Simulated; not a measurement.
**Mg started in the widest void in cubic perovskite KTaO3, 41 atoms, charge +2**

All numbers come from an electronic-structure code (PAW, plane waves, no spin–orbit coupling) at the single k point (¼, ¼, ¼) without its symmetry partners. The atoms were relaxed with PBEsol in a fixed cell; other functionals are single points on those atoms unless said otherwise. The valence top and gap of the host come from its small cell on a dense mesh, with the band extrema sought between the mesh points, lined up by the mean potential, PBEsol gap 2.13 eV, HSE06 gap 3.59 eV. The charge correction uses an assumed dielectric constant of 200.

Cell: a = 7.971 Å, b = 7.971 Å, c = 7.971 Å, α = 90.00°, β = 90.00°, γ = 90.00°.

Nearest atoms after relaxation, from the placed atom (for vacancies from the middle of the vacant sites): O at 1.93 Å, O at 1.93 Å, O at 1.93 Å, O at 1.93 Å, K at 2.41 Å, K at 2.41 Å, Ta at 2.89 Å, Ta at 2.89 Å.

Chemical potentials μ are those of reference phases of the elements at zero temperature by the same functional (the usual solids, diamond for C, grey Sn, and the molecules H2, N2, O2, F2, Cl2, Br2 and S8).

| functional | E(defect) − E(host) − Σ nμ + q·E_VBM (eV) | monopole (eV) | alignment (eV) | formation energy at E_F = VBM (eV) | moment (μB) | wall time, shared host |
| --- | --- | --- | --- | --- | --- | --- |
| PBEsol | -3.89 | 0.05 | 0.39 | -3.45 | 0 (no spin) | 21 s on 7 threads of Neoverse-V2 (relaxation) |

**Question.** Estimate the formation energy and moment that HSE06 gives on these atoms.

**Answer.** -5.41 eV at E_F = VBM (-5.86 eV before the monopole term 0.05 eV and the alignment 0.40 eV), moment 0 (no spin).

**Question.** How does the monopole term follow by hand for this cubic cell?

**Answer.** q²·α·e²/(4πε₀)/(2εL) with the Madelung constant α = 2.837 and e²/4πε₀ = 14.40 eV·Å: 4 × 2.837 × 14.40 / (2 × 200 × 7.971) = 0.05 eV.

HSE06 one-electron levels near the gap (the ten most localised at most), from the host's valence top, not corrected for the charge's images:

```csv
level (eV),spin,filling,atoms sharing it,element of the atom with most weight
-0.17,both,2.00,21.9,spread
-0.11,both,2.00,20.7,spread
-0.10,both,2.00,21.2,spread
-0.10,both,2.00,21.6,spread
-0.03,both,2.00,14.1,spread
```

All elements are taken at their own reference at once; growth conditions shift these energies, within the limits that competing phases set.

The ideal cubic host may itself distort, and that gain is in these energies.

One k point and a cell of this size can leave errors of several tenths of an eV in such numbers.
